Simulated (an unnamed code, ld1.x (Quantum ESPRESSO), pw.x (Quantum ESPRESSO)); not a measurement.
As: does the PAW potential hold in the solid?

ld1.x (Quantum ESPRESSO) 7.5 input, shortened:

```
&input
   title='As', zed=33., rel=1, dft='PBESOL', iswitch=3,
   config='[Ar] 3d10 4s2 4p3 4d-2'
 /
 &inputp
   pseudotype=3, lpaw=.true., tm=.true., lloc=-1, rcloc=1.35,
   nlcc=.true., new_core_ps=.true., rcore=1.15,
   which_augfun='PSQ', rmatch_augfun_nc=.true.
 /
6
4S  1  0   2.00   0.00  1.30  1.50  0.0
4S  1  0   0.00   0.10  1.30  1.50  0.0
4P  2  1   3.00   0.00  1.55  1.80  0.0
4P  2  1   0.00   4.35  1.55  1.80  0.0
4D  3  2  -2.00   0.40  1.60  2.05  0.0
4D  3  2  -2.00   3.20  1.60  2.05  0.0
 &test
   configts(1)='4s2 4p3'
 /
```

Atomic tests: cutoffs needed: 15 Ry and 30 Ry (the cutoffs (Ry, on a coarse ladder) from which the occupation-weighted sum of valence levels, in a spherical-Bessel basis at the reference potential, stays within 10 and 1 mRy of its value at 400 Ry); ghost test: no extra level below or beside the all-electron valence levels (s, p, d, f tested) (spherical-Bessel basis up to 400 Ry, 20 bohr box); largest excitation error: -539 meV (all-electron minus pseudo) for 4s1 4p0, out of 7 test configurations.

Crystal test: bcc As in pw.x 7.5, no spin, 14³ k-points, Fermi–Dirac smearing 0.01 Ry, cutoffs 40/320 Ry. The reference is all-electron LAPW (unnamed code) with the same functional, mesh and smearing; V0 and B0 come from Birch–Murnaghan fits to the pressures at five volumes. Errors are pseudo minus all-electron; Δ is the rms difference of the E(V) curves that follow from these fits, minima aligned, over ±6 % about the mean V0. Mesh and smearing are coarse, so the numbers serve the comparison and aren't converged zero-temperature values; the lattice is a test structure that the element need not adopt.

All-electron: a0 = 3.313 Å (V0 = 18.18 Å³/atom), B0 = 93.5 GPa.

Q: How far does the potential miss the all-electron equation of state?

A: mean pressure error (GPa): -0.25; a0 (Å): 3.310; a0 error (%): -0.09; B0 error (%): +1.1; Δ (meV/atom): 1.0.

| V (Å³/atom) | P all-electron (GPa) | P pseudo (GPa) |
| --- | --- | --- |
| 17.212 | 5.73 | 5.48 |
| 17.665 | 2.84 | 2.59 |
| 18.118 | 0.31 | 0.05 |
| 18.571 | -1.92 | -2.17 |
| 19.024 | -3.86 | -4.11 |

Q: At the middle volume, how do free energy and pressure move when the wave cutoff is lowered (ecutrho held at 320 Ry)?

A:

| cutoff (Ry) | shift of F (meV/atom) | shift of P (GPa) |
| --- | --- | --- |
| 18 | +36.4 | -1.21 |
| 24 | +11.6 | -0.04 |
| 32 | +4.4 | -0.13 |

Input at the middle volume:

```
&control
  calculation='scf', prefix='x', pseudo_dir='./', outdir='./tmp', tstress=.true., disk_io='none'
/
&system
  ibrav=0, nat=1, ntyp=1, ecutwfc=40, ecutrho=320, nbnd=9,
  occupations='smearing', smearing='fd', degauss=0.01
/
&electrons
  conv_thr=1e-09, mixing_beta=0.4, electron_maxstep=70
/
ATOMIC_SPECIES
As 1.0 As.UPF
CELL_PARAMETERS angstrom
  -1.65456343 1.65456343 1.65456343
  1.65456343 -1.65456343 1.65456343
  1.65456343 1.65456343 -1.65456343
ATOMIC_POSITIONS crystal
As 0.0000 0.0000 0.0000
K_POINTS automatic
14 14 14 0 0 0
```

```bash
pw.x < As.scf.in > As.scf.out
```

Lines of the output:

```
Message from routine setup:
     using ibrav=0 with symmetry is DISCOURAGED, use correct ibrav instead
     lattice parameter (alat)  =       5.4156  a.u.
     unit-cell volume          =     122.2663 (a.u.)^3
     number of electrons       =         5.00
     number of Kohn-Sham states=            9
     kinetic-energy cutoff     =      40.0000  Ry
     charge density cutoff     =     320.0000  Ry
     scf convergence threshold =      1.0E-09
     Exchange-correlation= SLA  PW   PSX  PSC
     number of k points=   104  Fermi-Dirac smearing, width (Ry)=  0.0100
     iteration #  1     ecut=    40.00 Ry     beta= 0.40
     total energy              =    -172.73777374 Ry
     estimated scf accuracy    <       0.00156119 Ry
     iteration #  2     ecut=    40.00 Ry     beta= 0.40
     total energy              =    -172.73766582 Ry
     estimated scf accuracy    <       0.00044919 Ry
     iteration #  3     ecut=    40.00 Ry     beta= 0.40
     c_bands:  2 eigenvalues not converged
     total energy              =    -172.73769769 Ry
     estimated scf accuracy    <       0.00000548 Ry
     iteration #  4     ecut=    40.00 Ry     beta= 0.40
     c_bands:  1 eigenvalues not converged
     total energy              =    -172.73770259 Ry
     estimated scf accuracy    <          2.3E-09 Ry
     iteration #  5     ecut=    40.00 Ry     beta= 0.40
     the Fermi energy is     9.4213 ev
!    total energy              =    -172.73770265 Ry
     estimated scf accuracy    <          7.3E-11 Ry
     smearing contrib. (-TS)   =      -0.00212211 Ry
     convergence has been achieved in   5 iterations
          total   stress  (Ry/bohr**3)                   (kbar)     P=        0.53
     Message from routine punch:
     Nothing written, as per user request (disk_io='none')
```

The run at the middle volume (104 k-points, 5 iterations) took about 6.5 s on one core of a shared host (Neoverse-V2, 96 threads, 742 GiB, load 69).
